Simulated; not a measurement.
Level of theory: DFT PBE, scalar-relativistic, plane waves, PAW. All cells share a 420 eV cutoff and Γ-centred k meshes spaced about 0.3 Å⁻¹ or finer (0.25 for metals, 2π included). No spin polarisation in the final relaxations.

These are static total energies at zero pressure. All come from trial cells, and lower structures may exist.

Problem. These unrelaxed guesses for LuF are each relaxed within their symmetry. Order them by the energy at which they end, lowest first.
1.

```
Lu F
1.0
     3.42503    0.00000    0.00000
    -1.71252    2.96617    0.00000
     0.00000    0.00000    3.98179
Lu F
1 1
Direct
  0.00000 0.00000 0.50000
  0.00000 0.00000 0.00000
```

2.

```
Lu F
1.0
     1.72500    0.99593    7.00000
    -1.72500    0.99593    7.00000
     0.00000   -1.99186    7.00000
Lu F
2 2
Direct
  0.23080 0.23080 0.23080
  0.76920 0.76920 0.76920
  0.62140 0.62140 0.62140
  0.37860 0.37860 0.37860
```

3.

```
Lu F
1.0
     4.56250    0.00000    0.00000
     0.00000    4.82273    0.00000
     0.00000    0.00000    7.11342
Lu F
4 4
Direct
  0.00000 0.00000 0.00789
  0.50000 0.50000 0.99211
  0.00000 0.00000 0.38507
  0.50000 0.50000 0.61493
  0.00000 0.39410 0.05475
  0.00000 0.60590 0.05475
  0.50000 0.89410 0.94525
  0.50000 0.10590 0.94525
```

Solution. 3 (ends in Pmmn, 0 meV/atom), 2 (ends in R-3m, 90 meV/atom), 1 (ends in P6/mmm, 122 meV/atom).

A magnetic state wasn't ruled out in cells without spin, among them R-3m. Cells relaxed within their symmetry can be saddle points. Some candidate types were left out of the draw beforehand, so a known form may be missing.

Timing: 6 of the runs behind this (PBE cell relaxation; inputs of 2 to 8 atoms) took 26 s to 19 min of wall time each (median 7.8 min), on one thread of Intel Xeon at 2.5 GHz (Skylake/Cascade Lake). Launch command: `dft run input.yaml --threads 1 --pin off --max-ram 2560MiB --backend cpu --events-out ev --progress --plain --runs-dir out`. The hosts were shared, and the program was a development build.
